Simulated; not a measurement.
Single point with r2SCAN, no spin polarisation. Cutoff 500 eV, PAW datasets, 9×9×7 Γ-centred k mesh, fermi-dirac filling (width 0.1 eV).

Computed maps in the lattice plane spanned by a (left to right, 4.32 Å, 13 points from zero) and b (bottom to top, 4.32 Å, 13 points from zero), 60° apart, at height 0.964 along c. The fields are smooth PAW ones with compensation charges, not the true ones near nuclei.

Valence density. Digits on a logarithmic scale: 0 up to 0.03 e/Å³, each further digit a factor of 1.6, 9 from 1.3 e/Å³ up:
```
9994223332249
8984234554324
3443234676432
1111124688642
1100113578753
2100012356653
2111111234443
1111111112332
1101111011222
3100111001344
8410011001489
9941111111499
9983112211389
```

ELF. Ten even steps from '0' (0.01) to '9' (1.00):
```
5561025652016
5651038998301
0110039999930
0000028999982
1000015999995
1000001699996
1000000158985
1000100012332
0000110000000
0000000000011
5100000000156
5610000000165
2550011110055
```

Problem. The cell is NaGaSnH. Which atoms lie within 0.2 Å of this plane, and where (fractions of a and b)?

Solution. H at (0.67, 0.67), Na at (0.00, 0.00). The whole cell:
```
H Sn Ga Na
1.0
     2.15800    3.73777    0.00000
    -2.15800    3.73777    0.00000
     0.00000    0.00000    4.88951
H Sn Ga Na
1 1 1 1
Direct
  0.66670 0.66660 0.96400
  0.33330 0.33340 0.44650
  0.66670 0.66660 0.61640
  0.00000 0.00000 0.00000
```

Origin: a known structure type with other elements, at an estimated volume, so it need not be a known compound.

The run behind this (4 atoms in its input) took 69 s on one thread (processor not recorded). The program was a development build.
